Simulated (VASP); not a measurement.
Runs of VASP 6.6.1 on C6H6. The cell holds a molecule in a box, 12 atoms: a = 15.147 Å, b = 15.647 Å, c = 16.147 Å, α = 90.00°, β = 90.00°, γ = 90.00°. 

| task | level | cell | cutoff (eV) | atoms held fixed (from 0) | gap on the mesh (eV) | largest force (eV/Å) |
| --- | --- | --- | --- | --- | --- | --- |
| single point | rev-vdW-DF2 | as given | 400 | - | 5.08 | (b) |
| single point | PBE+D4 | as given | 400 | - | 5.10 | 0.02 |
| single point | PBEsol | as given | 400 | - | 5.11 | (a) |
| relaxation of the atoms | PBE+D3(BJ) | atoms relaxed | 400 | [0] | 5.10 | - |
| single point | RPBE+D3(BJ) | as given | 400 | - | 5.11 | 0.13 |
| single point | RPBE | as given | 400 | - | 5.11 | 0.27 |
| single point | optB86b-vdW | as given | 400 | - | 5.09 | 0.07 |
| single point | PBE+D3(BJ) | as given | 520 | - | 5.10 | 0.07 |

Alike in all rows: potentials or basis VASP PAW PBE potentials, release 64 (C, H); no spin polarisation; k mesh 1 × 1 × 1; smearing gaussian 0.01 eV.

Question: Fill in the values left out.

Answer: (a) 0.26; (b) 0.09.

Caveats: the PAW data sets were made with another functional, which shifts forces and pressure a little (some runs).

Time and hardware: 8 timed runs behind this (inputs of 12 atoms) took 1.7 to 16 min of wall time each (median 2.2 min), on 4 MPI ranks of Intel Xeon Platinum 8559C (Emerald Rapids). Among them: RPBE single point, 1.7 min; rev-vdW-DF2 single point, 16 min. The times give a sense of scale, and aren't a controlled comparison. The hosts were shared, so the times are rough.
